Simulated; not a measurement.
**One structure, 3 elements: Si3Te, Sn3Te, TePb3**

Plane-wave DFT with scalar-relativistic PAW potentials, cutoff 420 eV, Γ-centred meshes chosen by cell and gap, Gaussian smearing with energies taken to zero width. Every cell was relaxed (cell and atoms) in a run of its own, within the symmetry of its start. Functional: PBE.

All members share space group Fm-3m and the same sites; only the element on one set of sites changes (Si, Sn, Pb). Members needn't be the stable form of their composition. Energies over the elements, where given, are against the elements' standard states in the same functional (H₂, N₂, O₂ and halogens uncorrected, Hg as a solid). The first member:

Space group Fm-3m (No. 225). a = 6.682 Å, b = 6.682 Å, c = 6.682 Å, α = 90.00°, β = 90.00°, γ = 90.00°
```csv
atom,site,symmetry,x,y,z
Si,4b,m-3m,0.5000,0.0000,0.0000
Si,8c,-43m,0.2500,0.7500,0.7500
Te,4a,m-3m,0.0000,0.0000,0.0000
```

```tsv
compound	V (Å³/atom)	a (Å)	energy over elements (eV/atom)
Si3Te	18.65	6.682	0.709
TePb3	31.59	7.965	0.021
```

Task: Predict the member with Sn.

Result: V (Å³/atom) 28.12, a (Å) 7.662, energy over elements (eV/atom) 0.072. Interpolating linearly in period between Si and Pb would give 27.27 Å³/atom (3.0 % too small), with 0.251 eV/atom over the elements. Over the whole series the volume grows at each step down the group; all are metallic on the mesh; none is bound against its elements in this structure, and Pb comes closest.

Spin-orbit coupling is left out, which matters for the bands of heavy elements. For Tl, Pb and Bi spin-orbit coupling shifts energies too.

Time and hardware: 7 timed runs behind this needed 1.4 to 29 s of wall time each (median 10 s), on one thread of Arm Neoverse V2 or Intel Xeon 6975P-C (Granite Rapids), where recorded. Launch command of the longest: `dft run input.yaml --threads 1 --pin off --max-ram 2560MiB --backend cpu --events-out ev --progress --plain --runs-dir out`. Some hosts were shared, so the times are rough. The program was a development build.
